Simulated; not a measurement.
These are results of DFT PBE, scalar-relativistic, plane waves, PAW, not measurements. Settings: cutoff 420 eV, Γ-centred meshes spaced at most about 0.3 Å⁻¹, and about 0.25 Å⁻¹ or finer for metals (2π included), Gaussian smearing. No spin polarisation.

These are static total energies at zero pressure.

Two relaxed structures of LaF:

1.

```
La F
1.0
     3.59598    0.00000    0.00000
     0.00000    3.59598    0.00000
     0.00000    0.00000    3.64910
La F
1 1
Direct
  0.00000 0.00000 0.50000
  0.50000 0.50000 0.50000
```

2.

```
La F
1.0
     0.00000    2.66396    2.66396
     2.66396    0.00000    2.66396
     2.66396    2.66396    0.00000
La F
1 1
Direct
  0.00000 0.00000 0.00000
  0.50000 0.50000 0.50000
```

Question: Which would you expect to be lower, and how large is the difference?

Answer: Cell 2 is lower, by 116 meV/atom. Cell 1 has space group P4/mmm (No. 123), 23.6 Å³/atom and no gap on its mesh; cell 2 has the rock salt type, space group Fm-3m (No. 225), 18.9 Å³/atom and no gap. Counting F atoms around La (those within 1.25 times the shortest such distance or 1.15 times the sum of covalent radii), cell 1 has La 4 and cell 2 has La 6. The denser one is the lower, and pressure would at first widen the difference. Both come from invented guesses. Shaken at random and relaxed again, cell 1 came back. The lowest form computed isn't among them: it has the anti-nickel arsenide type, space group P6_3/mmc (No. 194), 20.2 Å³/atom and lies 12 meV/atom below the best shown.

Cells without such a test can be saddle points. Some types were kept out of the candidates beforehand, so the set may lack a known form.
